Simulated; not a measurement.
## ScPt in the CsCl-type structure

**The experiment.** The Crystallography Open Database holds a cell as deposited of cubic ScPt (space group Pm-3m), temperature not stated (1965): a = 3.268 Å, 17.45 Å³/atom.

The computed numbers are results of PBE, scalar-relativistic (no spin polarisation) in a plane-wave PAW code at 420 eV, Γ-centred 10×10×10 mesh, 0.05 eV Gaussian smearing; PAW files: the program's generated set soft_2.

```
CELL_PARAMETERS angstrom
3.30485 0.00000 0.00000
0.00000 3.30485 0.00000
0.00000 0.00000 3.30485
ATOMIC_POSITIONS crystal
Sc 0.00000 0.00000 0.00000
Pt 0.50000 0.50000 0.50000
```

The start was a prototype's sites filled with these elements; the Crystallography Open Database holds the compound in this structure.

The geometry was relaxed with PBE and stays fixed; the gap of the first row includes a band path, the others are on their meshes. A negative pressure means that the level wants a smaller cell.

```csv
level,k-mesh,gap (eV),P (GPa),rough cost (core-min)
PBE,10×10×10,metal,0.0,–
PBEsol,10×10×10,metal,-5.5,0.03
PBE with spin–orbit coupling,10×10×10,metal,-0.3,0.25
```

Task: And under LDA (10×10×10): gap, pressure?

Result: Gap zero (metallic), pressure -9.5 GPa; cost roughly 2 core-seconds.

Task: And under r²SCAN (10×10×10, 500 eV): gap, pressure?

Result: Gap zero (metallic), pressure -2.5 GPa; cost of the order of 7 core-seconds.

**Why the levels differ.**

To first order a pressure P at this geometry moves the equilibrium volume by ΔV/V ≈ P/B0, with B0 = 137 GPa from PBE's equation of state: r²SCAN −2.48/136.7 = −1.8 %, about 17.7 Å³/atom; PBEsol −5.51/136.7 = −4.0 %, about 17.3 Å³/atom; LDA −9.52/136.7 = −7.0 %, about 16.8 Å³/atom (from 18.05). These are estimates, not relaxations, and those over 6 % overshoot where the cell shrinks, since it stiffens.

The database's cell has 17.45 Å³/atom; among these estimates PBEsol comes closest.

The pressures rise from LDA over PBEsol to PBE. The gradient terms favour an uneven density and so weaken the binding; PBEsol's are smaller than PBE's, and LDA has none.

**Comparison.** The computed cell (3.305 Å, 18.05 Å³/atom) differs from the database's by +3.4 % in volume, about +1.1 % in length. PBE usually overestimates volumes by a few per cent. Spin–orbit coupling, left out, also moves the volume of such heavy elements' compounds.

Pressures are a third of the stress tensor's trace; costs are rough, on shared cores (Arm Neoverse V2).
